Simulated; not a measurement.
Theory: DFT PBE, scalar-relativistic, plane waves, PAW. All cells share a 420 eV cutoff and Γ-centred k meshes spaced at most about 0.3 Å⁻¹ (about 0.25 or finer for metals, 2π included). Spin is collinear in cells that carry moments; the others ran without spin or lost their moments.

Temperature and zero-point effects are left out.

Two relaxed structures of CsOs:

A. (parallel moments up to 0.8 μB) Space group P-6m2 (No. 187), hexagonal, a = 3.100 Å, c = 6.102 Å. Around Cs lie 6 Cs at 3.10 Å and 6 Os at 3.54 Å; Os is surrounded by 6 Os at 3.10 Å and 6 Cs at 3.54 Å.

B. (no moments) Space group P4/mmm (No. 123), tetragonal, a = 2.993 Å, c = 6.002 Å. Cs is surrounded by 4 Cs at 2.99 Å, 8 Os at 3.67 Å and 4 Cs at 4.23 Å; Os has 4 Os at 2.99 Å and 8 Cs at 3.67 Å.

Question: Which would you expect to be lower, and how large is the difference?

Answer: A is lower, by 71 meV/atom. A has space group P-6m2 (No. 187), 25.4 Å³/atom and no gap on its mesh; B has space group P4/mmm (No. 123), 26.9 Å³/atom and no gap. Counting all near atoms (those within 1.25 times the shortest distance at each site; a plus sign parts nearer from farther groups), A has Cs 6+6, Os 6+6 and B has Cs 4+8, Os 4+8. Their magnetic states differ too, which can make part of the margin. The denser one is the lower, and pressure would at first widen the difference. Even the lower one lies +2.23 eV/atom against the reference forms of the elements (uncorrected), so neither is stable at this level. Both come from invented guesses.

These runs have no spin–orbit coupling, which can matter for Os. Another magnetic order may lie lower. Cells relaxed within their symmetry can be saddle points.
